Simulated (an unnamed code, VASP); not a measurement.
# AgI: VASP beside the unnamed code

POSCAR

```
AgI
1.0
    0.0000000000      3.0625533078      3.0625533078
    3.0625533078      0.0000000000      3.0625533078
    3.0625533078      3.0625533078      0.0000000000
Ag I
1 1
Direct
    0.0000000000      0.0000000000      0.0000000000
    0.5000000000      0.5000000000      0.5000000000
```

File INCAR.step1:

```
  PREC = Accurate
  ENCUT = 520
  EDIFF = 1E-5
  ISMEAR = 0
  SIGMA = 0.01
  LREAL = False
  LASPH = True
  NELM = 100
  ALGO = Normal
  ISIF = 2
  LWAVE = True
  LCHARG = False
  GGA = PE
  NBANDS = 16
```

File INCAR.step2:

```
  PREC = Accurate
  ENCUT = 520
  EDIFF = 1E-7
  ISMEAR = 0
  SIGMA = 0.01
  LREAL = False
  LASPH = True
  NELM = 100
  ALGO = Normal
  ISIF = 2
  LWAVE = False
  LCHARG = False
  METAGGA = R2SCAN
  LHFCALC = True
  AEXX = 0.1
  LMIXTAU = True
  PRECFOCK = Normal
  HFRCUT = -1
  ISTART = 1
  NBANDS = 16
```

File KPOINTS:

```
Automatic mesh
0
Gamma
  6 6 6
```

Input for the unnamed code:

```yaml
crystal:
  lattice:
    - [0.0, 3.0625533078, 3.0625533078]
    - [3.0625533078, 0.0, 3.0625533078]
    - [3.0625533078, 3.0625533078, 0.0]
  atoms:
    - { symbol: Ag, position: [0.0, 0.0, 0.0] }
    - { symbol: I, position: [0.5, 0.5, 0.5] }
kpoints:
  mp_grid: { grid: [6, 6, 6] }
  band_path:
    path:
      - [0.0, 0.0, 0.0]
      - [0.5, 0.0, 0.5]
      - [0.625, 0.25, 0.625]
      - [0.375, 0.375, 0.75]
      - [0.5, 0.5, 0.5]
      - [0.5, 0.25, 0.75]
      - [0.0, 0.0, 0.5]
      - [0.0, 0.5, 0.5]
    npoints: 1
hamiltonian:
  xc: r2scanh
scf:
  occupations: { method: fixed }
  n_extra_bands: 4
output:
  forces: true
  stress: true
  eigenvalues: true
  write_density: true
  write_potential: true
  elf: true
  volumetric_format: npy
```

Alike in both runs: task single point; functional r2SCANh; k mesh 6 × 6 × 6; no spin polarisation.

|  | VASP | unnamed code |
| --- | --- | --- |
| version | VASP 6.6.1 | unnamed code |
| potentials or method | VASP PAW PBE potentials, release 64 (Ag, I) | plane waves, PAW |
| plane-wave cutoff (eV) | 520 | 500 |
| occupations | gaussian, width 0.01 eV | fixed |
| valence electrons in the cell | 18 | 36 |

The unnamed code gave:

* gap on the k mesh at the Fermi level (eV): 1.85
* pressure (GPa): 0.1

Problem. Estimate VASP's values.

Solution. gap on the k mesh at the Fermi level (eV): 1.81; pressure (GPa): 0.0.

The two sets of potentials don't hold the same shells in valence. The unnamed code warned: «stress_exchange_threshold_loose».

Caveats: the PAW data sets were made with another functional, which shifts forces and pressure a little (VASP); spin-orbit coupling is left out, which moves the levels of the heavy elements. A k mesh can miss the band edges.

Time and hardware:

- unnamed code: 211 s of wall time on 2 threads of an Arm Neoverse N1, started by `dft run input.yaml --threads 2 --pin off --max-ram 2211MiB --backend cpu --events-out ev --progress --plain --runs-dir out`.

Each run was timed once on a host shared with other jobs, which can slow it. A run may also have computed things that aren't shown. The unnamed code was a development build. These times show the scale of the cost.
